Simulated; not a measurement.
# Calculated contact hyperfine fields for FeBiO3 at a changed volume

Cell: a refined structure from the COD, relaxed with PBE at fixed cell and then changed (volume scaled by 1.02, ions relaxed).

Space group R3c:H (No. 161); a = 5.6139, c = 13.9442 Å, γ = 120.00°.

| site | Wyckoff | site symmetry | x | y | z |
| --- | --- | --- | --- | --- | --- |
| Fe | 6a | 3. | 0.6667 | 0.3333 | 0.3051 |
| Bi | 6a | 3. | 0.0000 | 0.0000 | 0.1957 |
| O | 18b | 1 | 0.0161 | 0.4350 | 0.2429 |

One atom of each set is listed; the run and its k-mesh use a cell of 10 atoms with edges of 5.61, 5.61, 5.67 Å.

All values are calculated (DFT, PBE, plane waves and PAW, scalar-relativistic, collinear spin, 420 eV cutoff, Γ-centred 7×8×7 k-points, Fermi–Dirac smearing 0.02 eV), not measured. Start moments as typed (μB): 5 on each Fe, none on the rest. The program fits them to the shells of the files, so those used differ somewhat.

B_c = (2μ₀/3)μB(ρ↑ − ρ↓), with the spin density averaged over the Thomson radius around the nucleus, 7.77 T per e/Å³, positive along the up direction of the run. The valence column is what the valence and semicore waves of the PAW files give as listed; the rest comes from solving these waves and the inner shells again in each spin's potential.

Question: Give the site moments and the Fermi-contact fields.

Answer: The cell's net moment is 0.00 μB. One atom of each set is listed; on Fe, Bi and O some atoms of the set carry the same values with the opposite sign.

```
site  m (μB)  B_c (T)  valence column (T)  rest (T)
  Fe    3.48    -33.7                37.6     -71.3
  Bi    0.00     11.8                11.7       0.1
   O    0.08      1.0                 1.9      -0.9
```

On Fe the field amounts to -9.7 T per μB of the site's moment: core polarisation sets it against the moment.

The moments were started parallel, and the run ended with some of them reversed. The magnetic order is the one that the run reached from its start moments, not necessarily the measured one. Spin–orbit coupling is left out, which matters on Bi. Semilocal functionals underestimate core polarisation, so for a given moment the contact field on a magnetic ion comes out too small, by up to a factor of two. Orbital and dipolar fields are left out; they are small for half-filled shells and for d³ or d⁸ ions in regular octahedra, but can rival the contact field on other open-shell ions. Fields under about 2 T can be off by more than a tenth.

The run behind this (10 atoms in its input) took 2.4 min of wall time on 4 threads of AMD EPYC 9R45 (Zen 5), with a peak memory of 3.2 GiB. The command was `dft run input.yaml --threads 4 --pin off --max-ram 8192MiB --backend cpu --events-out ev --progress --plain --runs-dir out`. The host was shared, so the time is rough. The program was a development build.
